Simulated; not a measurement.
Theory: DFT PBE, scalar-relativistic, plane waves, PAW. All cells share a 420 eV cutoff and Γ-centred k meshes spaced at most about 0.3 Å⁻¹ (about 0.25 or finer for metals, 2π included). No spin polarisation in the final relaxations.

These are static total energies at zero pressure.

Two forms of TaBr₃F₂ were relaxed alike.

1.

```
Ta Br F
1.0
     3.71486    0.00000    0.00000
    -1.85743    3.21716    0.00000
     0.00000    0.00000   10.09304
Ta Br F
1 3 2
Direct
  0.00000 0.00000 0.00000
  0.00000 0.00000 0.50000
  0.66667 0.33333 0.22578
  0.33333 0.66667 0.77422
  0.33333 0.66667 0.04628
  0.66667 0.33333 0.95372
```

2.

```
Ta Br F
1.0
     3.53764    0.00000    0.00000
     0.00000    3.53764    0.00000
     0.00000    0.00000   11.36054
Ta Br F
1 3 2
Direct
  0.50000 0.50000 0.17163
  0.00000 0.00000 0.65429
  0.00000 0.00000 0.28893
  0.50000 0.50000 0.95795
  0.00000 0.00000 0.07652
  0.50000 0.50000 0.35067
```

Question: Which is lower in energy, and by how much?

Answer: Cell 1 is lower, by 173 meV/atom. Cell 1 has space group P-3m1 (No. 164), 20.1 Å³/atom and no gap on its mesh; cell 2 has space group P4mm (No. 99), 23.7 Å³/atom and no gap. Counting Br or F atoms around Ta (for each partner element, those within 1.25 times its shortest distance or 1.15 times the sum of covalent radii, where it is the nearest in units of that sum or under 1.3), cell 1 has Ta 12 and cell 2 has Ta 6. In cell 1, Ta is surrounded by 6 F at 2.20 Å and 6 Br at 3.13 Å; around Br on a site of symmetry -3m lie 6 Br at 3.50 Å and 6 Br at 3.71 Å (long against covalent radii, as for large ions); F has 3 Ta at 2.20 Å, 3 F at 2.34 Å and 4 Br at 2.75–2.81 Å; 1 more site not described. In cell 2, around Ta lie 1 F at 2.03 Å, 1 Br at 2.43 Å, 4 F at 2.72 Å and 4 Br at 2.83 Å; Br on its first site is surrounded by 4 Br at 3.54 Å (long against covalent radii, as for large ions); F on its first site has 1 Br at 2.41 Å, 4 Ta at 2.72 Å and 4 Br at 2.84 Å; 3 more sites not described. Both come from invented guesses. A third cell relaxed alike, in R-3m, lies 296 meV/atom below the lower of the two.

No dispersion correction is applied, so the spacing and binding between layers, chains or molecules are poorly described (P-3m1, P4mm), and this can change margins and order among such cells. These runs have no spin–orbit coupling, which can matter for Ta. A magnetic state wasn't ruled out in cells without spin, among them P-3m1. Cells relaxed within their symmetry can be saddle points.

Timing: 3 of the runs behind this (PBE cell relaxation; inputs of 6 atoms) took 2.2 to 11 min of wall time each, on one thread of Intel Xeon at 2.5 GHz (Skylake/Cascade Lake). Launch command: `dft run input.yaml --threads 1 --pin off --max-ram 2560MiB --backend cpu --events-out ev --progress --plain --runs-dir out`. The hosts were shared, and the program was a development build.
